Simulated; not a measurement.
Method: DFT PBE, scalar-relativistic, plane waves, PAW. All cells share a 420 eV cutoff and Γ-centred k meshes spaced at most about 0.3 Å⁻¹ (about 0.25 or finer for metals, 2π included). No spin polarisation.

These are static total energies at zero pressure.

Two relaxed structures of Sn4P:

A.

```xyz
5
Lattice="4.0821 0.0000 0.0000 -2.0411 3.5352 0.0000 0.0000 0.0000 9.3369" Properties=species:S:1:pos:R:3 pbc="T T T"
Sn    2.0411    1.1784    7.7861
Sn    0.0000    2.3568    1.5509
Sn    2.0411    1.1784    3.7522
Sn    0.0000    2.3568    5.5847
P     0.0000    0.0000    0.0000
```

B.

```xyz
5
Lattice="-3.4770 3.4770 2.7566 3.4770 -3.4770 2.7566 3.4770 3.4770 -2.7566" Properties=species:S:1:pos:R:3 pbc="T T T"
Sn    1.1602    4.6372    1.3783
Sn   -1.1602    2.3168    1.3783
Sn    2.3168    1.1602    1.3783
Sn    4.6372   -1.1602    1.3783
P     0.0000    0.0000    0.0000
```

Problem. Which is lower in energy, and by how much?

Solution. A is lower, by 86 meV/atom. A has space group P-3m1 (No. 164), 26.9 Å³/atom and no gap on its mesh; B has space group I422 (No. 97), 26.7 Å³/atom and no gap. Counting Sn atoms around P (those within 1.25 times the shortest such distance or 1.15 times the sum of covalent radii; the shortest distance is added where it is long for a bond), A has P 6 and B has P 8 from 2.9 Å. Even the lower one lies +0.05 eV/atom against the reference forms of the elements (uncorrected), so neither is stable at this level. In A, around Sn on its first site lie 3 P at 2.82 Å and 3 Sn at 3.22 Å; Sn on its second site has 3 Sn at 2.99 Å and 3 Sn at 3.22 Å; P is surrounded by 6 Sn at 2.82 Å. In B, Sn has 2 P at 2.93 Å, 3 Sn at 3.21–3.28 Å and 8 Sn at 3.60–3.66 Å; P is surrounded by 8 Sn at 2.93 Å. Both come from invented guesses.

Cells relaxed within their symmetry can be saddle points.
